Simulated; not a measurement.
**Pressure against volume in Hf₇Cl**

It was reached by relaxing an invented guess, and it needn't be the stable form of this composition.

These are results of DFT PBE, scalar-relativistic, plane waves, PAW, not measurements. The final run on the 8-atom cell used 420 eV, a Γ-centred 12×12×2 mesh, 0.10 eV smearing and no spin polarisation.

```
Hf Cl
1.0
     3.21610    0.00000    0.00000
    -1.60805    2.78522    0.00000
     0.00000    0.00000   19.30391
Hf Cl
7 1
Direct
  0.33333 0.66667 0.89137
  0.33333 0.66667 0.10863
  0.33333 0.66667 0.63052
  0.00000 0.00000 0.50000
  0.00000 0.00000 0.23653
  0.33333 0.66667 0.36948
  0.00000 0.00000 0.76347
  0.00000 0.00000 0.00000
```

The cell was set to several volumes, with shape and atoms relaxed at each where symmetry leaves them free. Pressure is positive in compression, and energies count from the lowest row. No row has a gap on its mesh.

```tsv
row	V (Å³/atom)	P (GPa)	ΔE (meV/atom)
1	19.021	16.21	117.2
2	19.669	11.15	62.2
3	20.318	?	?
4	20.966	3.13	6.2
5	21.614	-0.02	0.0
6	22.263	-2.69	5.5
7	22.911	-5.00	21.0
8	23.776	-7.62	55.0
```

Question: Find B = −V·ΔP/ΔV from rows 4 and 6 and from rows 1 and 2, and from the two its slope B′ and its value B0 at zero pressure.

Answer: Rows 4 and 6 give −(20.966 + 22.263)/2 × (-2.69 − (3.13))/(22.263 − 20.966) = 97.0 GPa at a mean pressure of 0.22 GPa. Rows 1 and 2 give −(19.021 + 19.669)/2 × (11.15 − (16.21))/(19.669 − 19.021) = 151.1 GPa at a mean pressure of 13.68 GPa. So B′ = (151.1 − 97.0)/(13.68 − (0.22)) = 4.02 and B0 = 97.0 − 4.02 × (0.22) = 96.1 GPa. A third-order Birch–Murnaghan fit to all the energies gives B0 = 96.5 GPa and B′ = 4.2.

Question: Estimate the pressure and energy of row 3.

Answer: From row 5, V0 = 21.614 × (1 + (-0.02)/96.1) = 21.610 Å³/atom. Murnaghan's form P = (B0/B′)·[(V0/V)^B′ − 1] gives (96.1/4.02) × [(21.610/20.318)^4.02 − 1] = 6.72 GPa; the computed pressure is 6.84 GPa, so the estimate is off by -0.12 GPa. The work of compression from row 4, with the mean of the two pressures, gives ΔE = 6.2 + (6.72 + 3.13)/2 × (20.966 − 20.318)/160.2 × 1000 = 26.1 meV/atom (1 eV/Å³ = 160.2 GPa); the computed value is 26.1 meV/atom.

Spin–orbit coupling, which can matter for Hf, is left out. The cell is a metal run without spin; a magnetic state may lie lower. All volumes keep the k mesh of the relaxed cell. A later test with randomly moved atoms came back to the same energy, though modes that don't fit the test's cell weren't probed.

Wall-clock times with 8 atoms in the input, where recorded: PBE cell relaxation (2 runs), 23 s to 2 min each; PBE fixed-volume relaxation (7 runs), 1.7 to 2.6 min each. They ran on one thread of AMD EPYC 9R45 (Zen 5). Launch command: `dft run input.yaml --threads 1 --pin off --max-ram 2560MiB --backend cpu --events-out ev --progress --plain --runs-dir out`. This isn't a like-for-like benchmark. The hosts were shared with other jobs. The program was a development build.
